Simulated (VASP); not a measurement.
Crystal: Al6Ir.

```
CELL_PARAMETERS angstrom
3.63700 2.09982 2.24500
-3.63700 2.09982 2.24500
0.00000 -4.19965 2.24500
ATOMIC_POSITIONS crystal
Al 0.57140 0.28570 0.14290
Al 0.28570 0.14290 0.57140
Al 0.14290 0.57140 0.28570
Al 0.85710 0.42860 0.71430
Al 0.42860 0.71430 0.85710
Al 0.71430 0.85710 0.42860
Ir 0.00000 0.00000 0.00000
```

The cell was built by a generator and needn't be a form met in nature.

| Item | Value |
| --- | --- |
| Program | VASP 6.6.1 |
| Task | relaxation of cell and atoms |
| Functional | PBE |
| Potentials or basis | VASP PAW PBE potentials, release 64 (Al, Ir) |
| Cutoff | 520 eV |
| k mesh | 4 × 4 × 4 |
| Occupations | gaussian, width 0.15 eV |
| Spin | no spin polarisation |

At the start: pressure 3.9 GPa; volume 14.70 Å³/atom.

**Question.** How do energy, volume and symmetry change on relaxing?

**Answer.** Over 6 steps the energy falls by 13.4 meV/atom and the volume is 15.21 Å³/atom (+3.5 %); space group R-3 (No. 148, to 0.05 Å).

Step by step:
| step | energy change (eV) | largest force (eV/Å) | pressure (GPa) | volume (Å³) |
| --- | --- | --- | --- | --- |
| 1 | 0.0000 | 0.3527 | 3.88 | 102.87 |
| 2 | -0.0573 | 0.2404 | -2.31 | 108.26 |
| 3 | -0.0636 | 0.2641 | -0.86 | 106.96 |
| 4 | -0.0832 | 0.1476 | -0.45 | 106.69 |
| 5 | -0.0907 | 0.1024 | 0.07 | 106.40 |
| 6 | -0.0939 | 0.0680 | 0.10 | 106.47 |

Final structure:
```cif
data_structure
_symmetry_space_group_name_H-M 'P 1'
_symmetry_Int_Tables_number 1
_cell_length_a 4.8154
_cell_length_b 4.8154
_cell_length_c 4.8154
_cell_angle_alpha 99.502
_cell_angle_beta 99.502
_cell_angle_gamma 99.502
_cell_volume 106.47
loop_
_atom_site_label
_atom_site_type_symbol
_atom_site_fract_x
_atom_site_fract_y
_atom_site_fract_z
_atom_site_occupancy
Al1 Al 0.56832 0.27658 0.14526 1
Al2 Al 0.27658 0.14526 0.56832 1
Al3 Al 0.14526 0.56832 0.27658 1
Al4 Al 0.85474 0.43168 0.72342 1
Al5 Al 0.43167 0.72342 0.85474 1
Al6 Al 0.72342 0.85474 0.43168 1
Ir1 Ir 0.00000 0.00000 0.00000 1
```

Run time: the PBE cell relaxation behind this (7 atoms in its input) took 44 s (wall time) on one MPI rank of Intel Xeon Platinum 8488C (Sapphire Rapids). Command: `mpirun -np 1 vasp_std > vasp.out`. The host was shared with other jobs.
